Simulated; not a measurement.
Theory: DFT PBE, scalar-relativistic, plane waves, PAW. All cells share a 420 eV cutoff and Γ-centred k meshes spaced at most about 0.3 Å⁻¹ (about 0.25 or finer for metals, 2π included). No spin polarisation.

Temperature and zero-point effects are left out.

Two forms of Be3ZnSe were relaxed alike.

A.

```yaml
crystal:
  lattice:
    - [3.79682, 0.00000, 0.00000]
    - [0.00000, 5.76177, 0.00000]
    - [0.00000, 0.00000, 6.44579]
  atoms:
    - { symbol: Be, position: [0.00000, 0.19770, 0.41257] }
    - { symbol: Be, position: [0.00000, 0.80230, 0.41257] }
    - { symbol: Be, position: [0.50000, 0.30230, 0.58744] }
    - { symbol: Be, position: [0.50000, 0.69770, 0.58744] }
    - { symbol: Be, position: [0.50000, 0.00000, 0.39818] }
    - { symbol: Be, position: [0.00000, 0.50000, 0.60182] }
    - { symbol: Zn, position: [0.00000, 0.00000, 0.09291] }
    - { symbol: Zn, position: [0.50000, 0.50000, 0.90709] }
    - { symbol: Se, position: [0.50000, 0.00000, 0.84612] }
    - { symbol: Se, position: [0.00000, 0.50000, 0.15388] }
```

B.

```yaml
crystal:
  lattice:
    - [-1.72927, 1.72927, 5.65721]
    - [1.72927, -1.72927, 5.65721]
    - [1.72927, 1.72927, -5.65721]
  atoms:
    - { symbol: Be, position: [0.73008, 0.23008, 0.50000] }
    - { symbol: Be, position: [0.23008, 0.73008, 0.50000] }
    - { symbol: Be, position: [0.60167, 0.60167, 0.00000] }
    - { symbol: Zn, position: [0.07504, 0.07504, 0.00000] }
    - { symbol: Se, position: [0.36312, 0.36312, 0.00000] }
```

Question: Which is lower in energy, and by how much?

Answer: A is lower, by 13 meV/atom. A has space group Pmmn (No. 59), 14.1 Å³/atom and no gap on its mesh; B has space group I4mm (No. 107), 13.5 Å³/atom and no gap. Counting Be or Zn atoms around Se (for each partner element, those within 1.25 times its shortest distance or 1.15 times the sum of covalent radii, where it is the nearest in units of that sum or under 1.3; a plus sign parts groups by distance over the sum of covalent radii), A has Se 7 and B has Se 4+1. The lower one is the more open, so pressure narrows the difference. Even the lower one lies +0.08 eV/atom against the reference forms of the elements (uncorrected), so neither is stable at this level. In A, Be on a site of symmetry m is surrounded by 6 Be at 2.13–2.29 Å, 1 Zn at 2.35 Å and 1 Se at 2.41 Å; Zn has 2 Be at 2.35 Å, 2 Se at 2.48 Å, 2 Be at 2.73 Å and 2 Se at 2.91 Å; Se has 2 Be at 2.41 Å, 2 Zn at 2.48 Å, 1 Be at 2.89 Å and 2 Zn at 2.91 Å; 1 more site not described. In B, around Be on a site of symmetry 2mm lie 2 Be at 2.26 Å, 2 Se at 2.29 Å, 4 Be at 2.45 Å and 2 Zn at 2.46 Å; Zn is surrounded by 8 Be at 2.46 Å; Se has 4 Be at 2.29 Å and 1 Be at 2.70 Å; 1 more site not described. Both come from invented guesses. The lowest form computed isn't among them: it has space group P3m1 (No. 156), 13.9 Å³/atom and lies 155 meV/atom below the best shown.

For metals, differences of a few meV/atom aren't resolved. Cells relaxed within their symmetry can be saddle points. Some structure types and database cells were kept out of the candidates from the start, so a known form may be missing.
